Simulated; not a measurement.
# HfTi₃O₈ (P-4m2) at 3 levels of theory

One geometry, relaxed with PBE; plane waves with PAW potentials, scalar-relativistic. No spin polarisation. +U rows take U_eff Ti 4.00 eV on the d shells. Gaps are the least over mesh and band path; pressure is positive in compression.

```cif
data_structure
_symmetry_space_group_name_H-M 'P-4m2'
_symmetry_Int_Tables_number 115
_cell_length_a 3.8583
_cell_length_b 3.8583
_cell_length_c 9.9375
_cell_angle_alpha 90.000
_cell_angle_beta 90.000
_cell_angle_gamma 90.000
_cell_volume 147.93
loop_
_atom_site_label
_atom_site_type_symbol
_atom_site_symmetry_multiplicity
_atom_site_Wyckoff_symbol
_atom_site_fract_x
_atom_site_fract_y
_atom_site_fract_z
_atom_site_occupancy
Hf1 Hf 1 c 0.50000 0.50000 0.50000 1
Ti1 Ti 1 a 0.00000 0.00000 0.00000 1
Ti2 Ti 2 g 0.00000 0.50000 0.23766 1
O1 O 2 e 0.00000 0.00000 0.19940 1
O2 O 2 f 0.50000 0.50000 0.72001 1
O3 O 2 g 0.00000 0.50000 0.43997 1
O4 O 2 g 0.50000 0.00000 0.96088 1
```

```json
{"level": "PBE", "cutoff (eV)": "420", "k mesh": "8×8×4", "gap (eV)": "2.08", "pressure (GPa)": "0.0"}
```

What comes out on the same cell with r2SCAN, PBE+U?

```
 level  cutoff (eV)  k mesh  gap (eV)  pressure (GPa)
r2SCAN          500   8×8×4      2.45            -4.6
 PBE+U          420   8×8×4      2.57             2.1
```

Spin-orbit coupling matters for the bands of heavy elements and is left out.

The structure comes from a generated guess; another structure or a mixture of phases may lie lower.

Wall-clock times with 12 atoms in the input, where recorded: PBE cell relaxation, 98 s; PBE single point, 2.7 min; PBE+U single point, 3 min; r2SCAN single point, 4 min. They ran on 4 threads of Arm Neoverse N1. Launch command: `dft run input.yaml --threads 4 --pin off --max-ram 8192MiB --backend cpu --events-out ev --progress --plain --runs-dir out`. Each time covers all that its run computed. The hosts were shared with other jobs. The program was a development build.
